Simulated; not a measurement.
CaF2 (rutile type), DFT, PBE, PAW with the program's default frozen-core files, scalar-relativistic, on 2 threads of Intel(R) Xeon(R) Processor @ 2.50GHz (Skylake/Cascade Lake) (shared host).

Command: `dft run input.yaml --threads 2 --pin off --max-ram 5120MiB --backend cpu --events-out ev --progress --plain --runs-dir out`

```yaml
crystal:
  lattice:
    - [5.2771340298, 0.0, 0.0]
    - [0.0, 5.2771340298, 0.0]
    - [0.0, 0.0, 3.4829084596]
  atoms:
    - { symbol: Ca, position: [0.0, 0.0, 0.0] }
    - { symbol: Ca, position: [0.5, 0.5, 0.5] }
    - { symbol: F, position: [0.305, 0.305, 0.0] }
    - { symbol: F, position: [0.695, 0.695, 0.0] }
    - { symbol: F, position: [0.805, 0.195, 0.5] }
    - { symbol: F, position: [0.195, 0.805, 0.5] }
kpoints:
  mp_grid: { grid: [7, 7, 10] }
scf:
  occupations: { method: fermi_dirac, width: 0.1 }
hamiltonian:
  xc: pbe
  pseudopotentials: { kind: paw }
output:
  forces: true
  stress: true
relax:
  f_tol: 0.005
  max_steps: 40
  cell: {}
```

(1) How large is the problem that the program sets up?

(2) About how long does it take?

Results:

(1) 60 irreducible k-points, 1931 plane waves at Γ, 30 bands.

(2) 52 s of wall time for 38 SCF iterations over 5 geometries. Times on shared machines scatter by tens of per cent.
